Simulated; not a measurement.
The calculation used an electronic-structure code, DFT PBE, scalar-relativistic, plane waves, PAW. Cutoff 420 eV, Γ-centred meshes of about 0.25 Å⁻¹ or finer for metals and 0.3 Å⁻¹ for insulators (2π included), Gaussian smearing. No spin polarisation.

Temperature and zero-point effects are left out.

Compare these two cells of Ge₃B₂C₃, each relaxed at this level.

1.

```
CELL_PARAMETERS angstrom
3.13951 0.00000 0.00000
-1.56975 2.71889 0.00000
0.00000 0.00000 10.51710
ATOMIC_POSITIONS crystal
Ge 0.33333 0.66667 0.25021
Ge 0.00000 0.00000 0.50796
Ge 0.00000 0.00000 0.99452
B 0.33333 0.66667 0.73357
B 0.33333 0.66667 0.89513
C 0.00000 0.00000 0.69924
C 0.00000 0.00000 0.18131
C 0.33333 0.66667 0.43807
```

2.

```
CELL_PARAMETERS angstrom
3.12175 1.80234 2.64485
-3.12175 1.80234 2.64485
0.00000 -3.60469 2.64485
ATOMIC_POSITIONS crystal
Ge 0.99621 0.49022 0.49022
Ge 0.49022 0.99621 0.49022
Ge 0.49022 0.49022 0.99621
B 0.00828 0.00828 0.00828
B 0.78517 0.78517 0.78517
C 0.22661 0.22661 0.77670
C 0.22661 0.77670 0.22661
C 0.77670 0.22661 0.22661
```

Question: Which would you expect to be lower, and how large is the difference?

Answer: Cell 2 is lower, by 92 meV/atom. Cell 1 has space group P3m1 (No. 156), 11.2 Å³/atom and no gap on its mesh; cell 2 has space group R3m (No. 160), 11.2 Å³/atom and no gap. The shortest distance is 1.70 Å (B–B) in cell 1 and 1.71 Å (B–C) in cell 2. Cell 1 and cell 2 both hold B–B pairs. Even the lower one lies +0.60 eV/atom against the reference forms of the elements (uncorrected), so neither is stable at this level. In cell 1, Ge on its first site has 4 C at 1.95–1.98 Å; B on its first site has 1 B at 1.70 Å and 3 C at 1.85 Å; C on its first site has 3 B at 1.85 Å and 1 Ge at 2.01 Å; 5 more sites not described. In cell 2, around Ge lie 3 C at 1.98–2.01 Å and 1 B at 2.08 Å; B on its first site has 3 C at 1.71 Å and 1 B at 1.77 Å; C has 1 B at 1.71 Å and 3 Ge at 1.98–2.01 Å; 1 more site not described. Both come from trial cells of a structure search, whose lowest cell (C2, 14.0 Å³/atom) lies 193 meV/atom below the lower of the two.

Cells relaxed within their symmetry can be saddle points. Some types were kept out of the candidates beforehand, so the set may lack a known form.

Timing: 3 of the runs behind this (PBE cell relaxation; inputs of 8 atoms) took 41 s to 2.8 min of wall time each, on one thread of Intel Xeon Platinum 8488C (Sapphire Rapids). Launch command: `dft run input.yaml --threads 1 --pin off --max-ram 2560MiB --backend cpu --events-out ev --progress --plain --runs-dir out`. The hosts were shared, and the program was a development build.
